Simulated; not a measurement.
input.yaml

```yaml
crystal:
  lattice:
    - [4.3081096287, 0.0, 0.0]
    - [-2.1540548143, 3.7309323807, 0.0]
    - [0.0, 0.0, 2.6408712024]
  atoms:
    - { symbol: Ir, position: [0.0, 0.0, 0.0] }
    - { symbol: Ir, position: [0.3333333333, 0.6666666667, 0.5] }
    - { symbol: Ir, position: [0.6666666667, 0.3333333333, 0.5] }
hamiltonian:
  xc: lda
  pseudopotentials:
    kind: paw
    paw:
      Ir: "pseudopotentials/Ir.paw"
basis:
  ecutwfc: 420
  fft_grid_basis: typed
kpoints:
  mp_grid: { grid: [9, 9, 12], shift: [0, 0, 0] }
magnetization:
  spin_polarized: false
scf:
  occupations: { method: fermi_dirac, width: 0.1 }
relax:
  max_steps: 60
  f_tol: 0.01
  cell: {}
```

Terminal output

```
Warning: the record states the generating functional pbe (its physics header spells it `PBE`), which answers neither for hamiltonian.xc's functional nor for the lda family's — results may be inconsistent (PPs are generated against a specific XC)
Engine: dft, aarch64-unknown-linux-gnu
Pseudopotentials: kind: paw
Pseudopotential: Ir, paw, valence charge 17, recommended cutoff 420 eV (normal) 
Functional definition: SPW92
  exchange = slater_x
  correlation = pw_c
Crystal: 3 atoms, lattice volume = 42.447 Å³
Basis set: ecut = 420 eV, 795 PW (Γ)
Bands: 31, of which v1, the nominal top of the filled ones, is band 26 counted from 1 (25 counted from 0)
Symmetry: 24 space group operations
Space group: P6/mmm (ITA 191), of the structure as read, at distance tolerance 3.5e-5 Å
k-points: 84 of 972
Non-local potential: Ir, projectors of the file, l = 0: 3, l = 1: 2, l = 2: 2, l = 3: 1
PAW form: soft (Blöchl's): semilocal exchange-correlation on the pseudo side does not see the compensation charge
PAW frozen core: Ir, regenerated for the run's functional, and the local potential with it (the file was generated under x = pbe(κ = 0.804, μ = 0.2195149727645171), c = pbe(β = 0.06672455060314922))
PAW one-centre angular grid: Ir, 590 points (default); XC on 64 Gauss nodes
Initial density: superposition of atomic densities (neutral atoms: chi_scale 0, normalization atom), corrected by the library's trained network
Initial wavefunctions: pseudopotential atomic-orbital guess
Functional: x = slater, c = lda
SCF iter   1: F=—  HF=-34989.147268 eV  |F-HF|=—  |Δ(HF+E_count)|=         —  Δρ=1.00e-2  dr2=1.99e-2  ethr=1.77e-3  ⟨swp⟩=5.0  Hψ=8929  notcnv=0
SCF iter   2: F=—  HF=-34989.148258 eV  |F-HF|=—  |Δ(HF+E_count)|=   9.90e-4  Δρ=5.99e-3  dr2=1.06e-2  ethr=3.90e-5  ⟨swp⟩=1.6  Hψ=3509  notcnv=0
SCF iter   3: F=—  HF=-34989.147539 eV  |F-HF|=—  |Δ(HF+E_count)|=   7.19e-4  Δρ=6.08e-4  dr2=1.54e-4  ethr=2.08e-5  ⟨swp⟩=1.0  Hψ=2608  notcnv=0
SCF iter   4: F=—  HF=-34989.147524 eV  |F-HF|=—  |Δ(HF+E_count)|=   1.48e-5  Δρ=2.62e-4  dr2=3.03e-5  ethr=3.03e-7  ⟨swp⟩=2.1  Hψ=3985  notcnv=0
SCF iter   5: F=—  HF=-34989.147511 eV  |F-HF|=—  |Δ(HF+E_count)|=   1.32e-5  Δρ=2.28e-5  dr2=1.04e-7  ethr=5.94e-8  ⟨swp⟩=2.4  Hψ=4073  notcnv=0
SCF iter   6: F=-34989.147511 eV  HF=-34989.147511 eV  |F-HF|=1.23e-9  |Δ(HF+E_count)|=   1.43e-8  Δρ=4.94e-6  dr2=3.95e-9  ethr=1.96e-10  ⟨swp⟩=3.9  Hψ=7897  notcnv=0
SCF 1 converged in 6 iterations: F = -34989.147511 eV  dr2 = 3.95e-9
relax step   1: F+E_penalty+E_count = -34989.14751126 eV  Δ(F+E_penalty+E_count) = +0.000e0 eV  max|allowed force component| = 8.018e-17 eV/Å  Δτ_max = 0.0000 Å  P = +3.252 GPa  Ω = 42.447 Å³  (6 SCF iters, dr2 threshold 1.00e-7 eV, accepted)
Crystal: 3 atoms, lattice volume = 43.506 Å³
...
SCF iter   4: F=-34989.152516 eV  HF=-34989.152516 eV  |F-HF|=7.28e-12  |Δ(HF+E_count)|=  5.09e-11  Δρ=3.20e-7  dr2=9.07e-12  ethr=1.12e-12  ⟨swp⟩=2.2  Hψ=4331  notcnv=0
iter 5 did not close the SCF: its close was put off for the readings that it lacked (scf_convergence_deferred on its scf_iter line)
SCF iter   5: F=-34989.152516 eV  HF=-34989.152516 eV  |F-HF|=1.46e-11  |Δ(HF+E_count)|=    0.00e0  Δρ=4.74e-8  dr2=3.09e-13  ethr=1.00e-12  ⟨swp⟩=1.0  Hψ=2604  notcnv=0
iter 6 did not close the SCF: its close was put off for the readings that it lacked (scf_convergence_deferred on its scf_iter line)
SCF iter   6: F=-34989.152516 eV  HF=-34989.152516 eV  |F-HF|=1.46e-11  |Δ(HF+E_count)|=    0.00e0  Δρ=5.64e-9  dr2=1.19e-14  ethr=1.00e-12  ⟨swp⟩=1.0  Hψ=2604  notcnv=0
iter 7 did not close the SCF: its close was put off for the readings that it lacked (scf_convergence_deferred on its scf_iter line)
SCF iter   7: F=-34989.152516 eV  HF=-34989.152516 eV  |F-HF|=7.28e-12  |Δ(HF+E_count)|=    0.00e0  Δρ=1.92e-9  dr2=8.40e-16  ethr=1.00e-12  ⟨swp⟩=1.0  Hψ=2604  notcnv=0
SCF iter   8: F=-34989.152516 eV  HF=-34989.152516 eV  |F-HF|=7.28e-12  |Δ(HF+E_count)|=    0.00e0  Δρ=3.90e-10  dr2=2.63e-17  ethr=1.00e-12  ⟨swp⟩=1.8  Hψ=5958  notcnv=0
SCF 5 converged in 8 iterations: F = -34989.152516 eV  dr2 = 2.63e-17
relax step   5: F+E_penalty+E_count = -34989.15251630 eV  Δ(F+E_penalty+E_count) = -8.796e-5 eV  max|allowed force component| = 4.472e-17 eV/Å  Δτ_max = 0.0000 Å  P = -0.026 GPa  Ω = 42.825 Å³  stress off target by 4.28e-2 GPa  SCF on the basis re-selected at this cell (its energy is not comparable with the rows above)  (8 SCF iters)
basis re-selected at this cell: Δ(F+E_penalty+E_count) = -8.796e-5 eV, ΔP = -0.003 GPa vs the last step (what re-selecting the basis moved, of the pressure what is left beyond the Pulay correction that the steps carried, after the strain that the cell walked since its last selection, with what the two solves' SCF thresholds leave and, on support functions, any second-order correction that the steps lacked; it is no measure of the basis error at this ecutwfc). This SCF's stress stands 4.28e-2 GPa from its target on what of the cell is left free (relax.cell.stress_tol is 5.00e-2 GPa) and its largest allowed force component is 4.47e-17 eV/Å (relax.f_tol is 1.00e-2 eV/Å): within both
SCF converged after 8 iterations
Free energy (F): -34989.152516 eV
Harris-Foulkes:  -34989.152516 eV  (|F-HF|=7.28e-12)
Internal energy: -34989.008192 eV  (E = F + TS)
E sigma→0 (E₀):  -34989.080354 eV
Entropy (-TS):   -0.144324 eV (-48.108 meV/atom)
Fermi energy:    25.167926 eV
--- Per-component energies (eV) ---
  E_band       = -277.134589
  E_kinetic    = 1873.022924
  E_local      = -3273.907416  (includes V_loc(G=0)·N_el)
  E_nonlocal   = 240.567310
  E_hartree    = 1249.490147
  E_xc         = -799.800042
  E_vxc        = -900.342887  (∫ρ·V_xc dr)
  E_paw        = -26860.393694  (= ΣΔE_a)
  E_vpaw       = -715.454972  (= ΣTr[D̂ρ^β])
  E_aug_tail   = 0.000157  (compensation charges beyond the density's cutoff)
  E_ewald      = -7419.222386
  E_core_change = 1.234806  (= ΣΔE_core)
  E_smearing   = -0.144324  (= −TS)
  E_closure    = 0.000000  (closes the sum)
  Σ components = -34989.152516   (vs F -34989.152516, Δ=0.00e0)
--- Forces (eV/Å), atoms counted from 1 ---
  atom   1  Ir    -0.00000000     0.00000000     0.00000000
  atom   2  Ir     0.00000000    -0.00000000     0.00000000
  atom   3  Ir    -0.00000000     0.00000000     0.00000000
  max |Σ_I F_I| component: 9.25e-18 eV/Å
--- Stress (GPa, compression-positive) ---
       -0.042767      -0.000000       0.000000
       -0.000000      -0.042767       0.000000
        0.000000       0.000000       0.006755
  P = ⅓ Tr σ = -0.0263 GPa (-0.263 kbar)
--- Relaxed structure (4 steps of the walk, 3 accepted, 1 SCFs on fresh bases) ---
  F+E_penalty+E_count = -34989.15251630 eV   max|allowed force component| = 4.472e-17 eV/Å   (the final SCF, on the basis selected at the relaxed cell)
  cell:  # Å, volume = 42.8248 Å³
    - [4.313000687028212, -2.890016658263424e-11, 0.0]
    - [-2.1565003434890775, 3.7351681615206185, 0.0]
    - [0.0, 0.0, 2.6583093275782956]
  atoms:
    - { symbol: Ir, position: [-3.8917659175166726e-36, 2.1508586279761893e-36, 0.0] }
    - { symbol: Ir, position: [0.33333333333333337, 0.6666666666666666, 0.5] }
    - { symbol: Ir, position: [0.6666666666666669, 0.3333333333333334, 0.5] }
```

Run time: the run behind this (3 atoms in its input) took 11 s (wall time) on 2 threads (processor not recorded). The program was a development build.
